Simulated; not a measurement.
Computed with DFT PBE, scalar-relativistic, plane waves, PAW. Each cell gets a short relaxation within its symmetry: 420 eV, a coarse mesh through Γ, smearing of 0.2 eV, at most 16 steps to 0.08 eV/Å and 0.8 GPa. No spin polarisation. Energies are free energies per atom, good to about 0.1 eV/atom between metallic cells, end volumes are rough, and groups of ends are read at 0.1 Å.

Two trial cells of Al5Cu3, not yet relaxed:

A.

```
CELL_PARAMETERS angstrom
5.01068 0.00000 0.00000
0.00000 5.01068 0.00000
0.00000 0.00000 5.01068
ATOMIC_POSITIONS crystal
Al 0.00000 0.50000 0.50000
Al 0.50000 0.00000 0.50000
Al 0.50000 0.50000 0.00000
Al 0.50000 0.50000 0.50000
Al 0.00000 0.00000 0.00000
Cu 0.50000 0.00000 0.00000
Cu 0.00000 0.50000 0.00000
Cu 0.00000 0.00000 0.50000
```

B.

```
CELL_PARAMETERS angstrom
6.16535 0.00000 0.00000
-3.08268 5.33935 0.00000
0.00000 0.00000 3.81408
ATOMIC_POSITIONS crystal
Al 0.66667 0.33333 0.00000
Al 0.33333 0.66667 0.00000
Al 0.00000 0.26851 0.00000
Al 0.26851 0.00000 0.00000
Al 0.73149 0.73149 0.00000
Cu 0.00000 0.64277 0.50000
Cu 0.35723 0.35723 0.50000
Cu 0.64277 0.00000 0.50000
```

Problem. Which is lower as given, and which after relaxing?

Solution. As given, A is lower by 0.16 eV/atom. Relaxed, B is lower by 0.34 eV/atom, so the order turns round. A goes from Pm-3m at 15.7 Å³/atom to Pm-3m at 17.1 Å³/atom and gains 0.03 eV/atom. B goes from P-62m at 15.7 Å³/atom to P-62m at 14.8 Å³/atom and gains 0.54 eV/atom. The closest pair in A goes from Al–Cu and Al–Al at 2.51 Å to Al–Cu and Al–Al at 2.58 Å. The closest pair in B goes from Al–Al at 2.28 Å to Al–Al and Cu–Cu at 2.63 Å. At the end: counting all near atoms (those within 1.25 times the shortest distance at each site; a plus sign parts nearer from farther groups; a slash parts the counts of unlike sites), A has Al 6, Cu 6 and B has Al 11/12, Cu 10+2.

Timing: of two of the runs behind this (PBE cell relaxation; inputs of 8 atoms), the shorter needed 7.2 s of wall time and the longer 72 s, on one thread of Arm Neoverse V2. Launch command: `dft run input.yaml --threads 1 --pin off --max-ram 2560MiB --backend cpu --events-out ev --progress --plain --runs-dir out`. The hosts were shared, so the times are rough. The program was a development build.
